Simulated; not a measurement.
Structure: a free-standing honeycomb monolayer of PbTe, at its r2SCAN minimum. In-plane lattice: a = 4.288 Å, b = 4.288 Å, γ = 120.0°; thickness between the outer nuclei 1.68 Å. Pb is surrounded by 3 Te at 2.99 Å; Te is surrounded by 3 Pb at 2.99 Å.

```
Pb Te
1.0
     4.28777    0.00000    0.00000
    -2.14388    3.71332    0.00000
     0.00000    0.00000   27.15819
Pb Te
1 1
Cartesian
  0.0000 2.4755 7.3612
  2.1439 1.2378 9.0388
```
The sheet repeats along a and b alone.

5 runs of the program on this cell differ in the functional (and in the settings that go with it). Levels are in eV from each run's valence top; v1 is the last filled band, c1 the first empty one.

Run A, mean stress -0.1 N/m (compression positive):

| point | v2 | v1 | c1 | c2 |
| --- | --- | --- | --- | --- |
| Γ | 0.00 | 0.00 | 2.88 | 5.03 |
| M | -1.25 | -1.17 | 3.36 | 4.40 |
| K | -1.78 | -1.27 | 3.42 | 5.05 |

Run B, mean stress 0.0 N/m (compression positive):

| point | v2 | v1 | c1 | c2 |
| --- | --- | --- | --- | --- |
| Γ | 0.00 | 0.00 | 2.05 | 4.03 |
| M | -1.15 | -1.06 | 2.45 | 3.44 |
| K | -1.60 | -1.17 | 2.47 | 4.08 |

Run C, mean stress -1.0 N/m (compression positive):

| point | v2 | v1 | c1 | c2 |
| --- | --- | --- | --- | --- |
| Γ | 0.00 | 0.00 | 1.57 | 3.69 |
| M | -1.12 | -1.07 | 2.05 | 3.06 |
| K | -1.58 | -1.18 | 2.11 | 3.61 |

Run D, mean stress -0.4 N/m (compression positive):

| point | v2 | v1 | c1 | c2 |
| --- | --- | --- | --- | --- |
| Γ | 0.00 | 0.00 | 3.12 | 5.30 |
| M | -1.28 | -1.18 | 3.56 | 4.61 |
| K | -1.81 | -1.29 | 3.58 | 5.30 |

Run E, mean stress +0.4 N/m (compression positive):

| point | v2 | v1 | c1 | c2 |
| --- | --- | --- | --- | --- |
| Γ | 0.00 | 0.00 | 1.66 | 3.74 |
| M | -1.11 | -1.05 | 2.14 | 3.11 |
| K | -1.57 | -1.15 | 2.20 | 3.69 |

**Question.** Match the runs to LDA, PBE, r2SCAN, PBE0, r2SCAN0.

**Answer.** A is PBE0, B is r2SCAN, C is LDA, D is r2SCAN0, E is PBE. In order of the gap: LDA 1.57, PBE 1.66, r2SCAN 2.05, PBE0 2.88, r2SCAN0 3.12 eV.

All values are calculated for a non-magnetic cell, which may be hypothetical.

Spin-orbit coupling is left out; in compounds of Pb, Bi, Tl or Hg it can lower a gap by up to about 1 eV, split its edges or invert the bands.

The stress of a hybrid is loosely converged in these runs.

The meshes of the hybrids are coarse, so their gaps aren't converged to the digits shown.

Wall time of the runs with 2 atoms in the input: LDA single point, 8 s on 2 threads; PBE band structure, 11 s on 2 threads; r2SCAN single point, 18 s on 2 threads; r2SCAN relaxation, 38 s on one NVIDIA H100 GPU, with 2 threads; PBE relaxation, 47 s on one NVIDIA H100 GPU, with 2 threads; r2SCAN0 single point, 64 s on one NVIDIA H100 GPU, with 2 threads; PBE0 single point, 67 s on one NVIDIA H100 GPU, with 2 threads. They ran on 2 threads of AMD EPYC 7R13 (Zen 3), plus one NVIDIA H100 GPU for 4 of the runs. The times give a sense of scale, and aren't a controlled comparison. The hosts were shared with other jobs. The program was a development build.
